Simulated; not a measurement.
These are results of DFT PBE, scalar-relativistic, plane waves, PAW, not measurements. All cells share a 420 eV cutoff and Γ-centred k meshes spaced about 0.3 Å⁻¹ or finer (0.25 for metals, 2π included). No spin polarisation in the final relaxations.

Temperature and zero-point effects are left out. All come from trial cells, and lower structures may exist.

Problem. These unrelaxed guesses for NaPt₂BrO₂ are each relaxed within their symmetry. Order them by the energy at which they end, lowest first.
A.

```
CELL_PARAMETERS angstrom
3.83674 0.00000 0.00000
-1.91837 3.32272 0.00000
0.00000 0.00000 8.20955
ATOMIC_POSITIONS crystal
Na 0.00000 0.00000 0.50000
Pt 0.66667 0.33333 0.76252
Pt 0.33333 0.66667 0.23748
Br 0.00000 0.00000 0.00000
O 0.66667 0.33333 0.24350
O 0.33333 0.66667 0.75650
```

B.

```
CELL_PARAMETERS angstrom
-1.96699 1.96699 5.98515
1.96699 -1.96699 5.98515
1.96699 1.96699 -5.98515
ATOMIC_POSITIONS crystal
Na 0.00000 0.00000 0.00000
Pt 0.35902 0.35902 0.00000
Pt 0.64098 0.64098 0.00000
Br 0.50000 0.50000 0.00000
O 0.75000 0.25000 0.50000
O 0.25000 0.75000 0.50000
```

C.

```
CELL_PARAMETERS angstrom
-2.04616 2.04616 5.50535
2.04616 -2.04616 5.50535
2.04616 2.04616 -5.50535
ATOMIC_POSITIONS crystal
Na 0.50000 0.50000 0.00000
Pt 0.25000 0.75000 0.50000
Pt 0.75000 0.25000 0.50000
Br 0.00000 0.00000 0.00000
O 0.14646 0.14646 0.00000
O 0.85354 0.85354 0.00000
```

Solution. B (ends in I4/mmm, 0 meV/atom), C (ends in I4/mmm, 77 meV/atom), A (ends in P-3m1, 143 meV/atom).

No dispersion correction is applied, so the spacing and binding between layers, chains or molecules are poorly described (I4/mmm at 22.0 Å³/atom), and this can change margins and order among such cells. Spin–orbit coupling, which can matter for Pt, is left out. Cells relaxed within their symmetry can be saddle points. Some types were kept out of the candidates beforehand, so the set may lack a known form.

Run times: 6 of the runs behind this (PBE cell relaxation; inputs of 6 atoms) needed 21 s to 3.1 min of wall time each (median 57 s), on one thread of Arm Neoverse V2. Launch command: `dft run input.yaml --threads 1 --pin off --max-ram 2560MiB --backend cpu --events-out ev --progress --plain --runs-dir out`. The hosts were shared, and the program was a development build.
